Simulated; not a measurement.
Bi2S3 built on the tetradymite prototype, relaxed with r2SCAN+rVV10. The symmetry is R-3m (No. 166, trigonal); conventional cell a = 4.015 Å, c = 28.080 Å, 26.14 Å³ an atom. Bi is surrounded by 6 S at 2.73–2.97 Å; S is surrounded by 3 Bi at 2.73 Å; S is surrounded by 6 Bi at 2.97 Å.

```yaml
crystal:
  lattice:
    - [2.00763, 1.15911, 9.35994]
    - [-2.00763, 1.15911, 9.35994]
    - [0.00000, -2.31822, 9.35994]
  atoms:
    - { symbol: Bi, position: [0.39968, 0.39968, 0.39968] }
    - { symbol: Bi, position: [0.60032, 0.60032, 0.60032] }
    - { symbol: S, position: [0.21594, 0.21594, 0.21594] }
    - { symbol: S, position: [0.78406, 0.78406, 0.78406] }
    - { symbol: S, position: [0.00000, 0.00000, 0.00000] }
```

4 runs of the program on this cell differ in the functional (and in the settings that go with it). Levels are in eV from each run's valence top; v1 is the last filled band, c1 the first empty one.

Run A, mean stress -0.1 GPa (compression positive):

| point | v5 | v3 | v1 | c1 | c2 | c3 |
| --- | --- | --- | --- | --- | --- | --- |
| Γ | -2.05 | -1.54 | 0.00 | 1.90 | 3.28 | 3.28 |
| T | -1.92 | -1.64 | -0.29 | 1.99 | 3.47 | 3.47 |
| H₂ | -3.34 | -1.99 | -0.60 | 3.60 | 4.34 | 4.67 |
| L | -3.26 | -2.01 | -0.49 | 2.61 | 3.98 | 4.66 |

Run B, mean stress 0.0 GPa (compression positive):

| point | v5 | v3 | v1 | c1 | c2 | c3 |
| --- | --- | --- | --- | --- | --- | --- |
| Γ | -2.00 | -1.51 | 0.00 | 1.28 | 2.64 | 2.64 |
| T | -1.87 | -1.60 | -0.26 | 1.37 | 2.83 | 2.83 |
| H₂ | -3.24 | -1.93 | -0.57 | 2.96 | 3.67 | 3.97 |
| L | -3.18 | -1.95 | -0.48 | 1.98 | 3.33 | 3.99 |

Run C, mean stress -2.3 GPa (compression positive):

| point | v5 | v3 | v1 | c1 | c2 | c3 |
| --- | --- | --- | --- | --- | --- | --- |
| Γ | -1.73 | -1.22 | 0.00 | 0.60 | 1.97 | 1.97 |
| T | -1.60 | -1.31 | -0.18 | 0.69 | 2.15 | 2.15 |
| H₂ | -2.91 | -1.67 | -0.49 | 2.24 | 2.88 | 3.19 |
| L | -2.83 | -1.69 | -0.43 | 1.28 | 2.61 | 3.17 |

Run D, mean stress +1.3 GPa (compression positive):

| point | v5 | v3 | v1 | c1 | c2 | c3 |
| --- | --- | --- | --- | --- | --- | --- |
| Γ | -1.85 | -1.34 | 0.00 | 1.09 | 2.43 | 2.43 |
| T | -1.71 | -1.44 | -0.22 | 1.17 | 2.61 | 2.61 |
| H₂ | -3.02 | -1.78 | -0.53 | 2.72 | 3.39 | 3.69 |
| L | -2.96 | -1.79 | -0.45 | 1.77 | 3.09 | 3.71 |

Q: Match the runs to LDA, HSE06, DDH-PBE0, PBE0.

A: A is PBE0, B is HSE06, C is LDA, D is DDH-PBE0. In order of the gap: LDA 0.60, DDH-PBE0 1.09, HSE06 1.28, PBE0 1.90 eV.

The calculation is spin-unpolarised, and the structure need not be a phase that has been made.

Spin-orbit coupling is left out; in compounds of Pb, Bi, Tl or Hg it can lower a gap by up to about 1 eV, split its edges or invert the bands.

The program warns that its thresholds are loose for a hybrid's stress.

Timing: 8 timed runs behind this (inputs of 5 atoms) took 5.3 s to 2.7 min of wall time each (median 84 s), on 2 threads of AMD EPYC 7R13 (Zen 3), plus one NVIDIA H100 GPU for 4 of the runs. Of these: LDA single point, 5.3 s on 2 threads; PBE band structure, 7.5 s on 2 threads; HSE06 single point, 83 s on one NVIDIA H100 GPU, with 2 threads; r2SCAN+rVV10 relaxation, 86 s on 2 threads; PBE0 single point, 89 s on one NVIDIA H100 GPU, with 2 threads. This isn't a like-for-like benchmark. The hosts were shared, so the times are rough. The program was a development build.
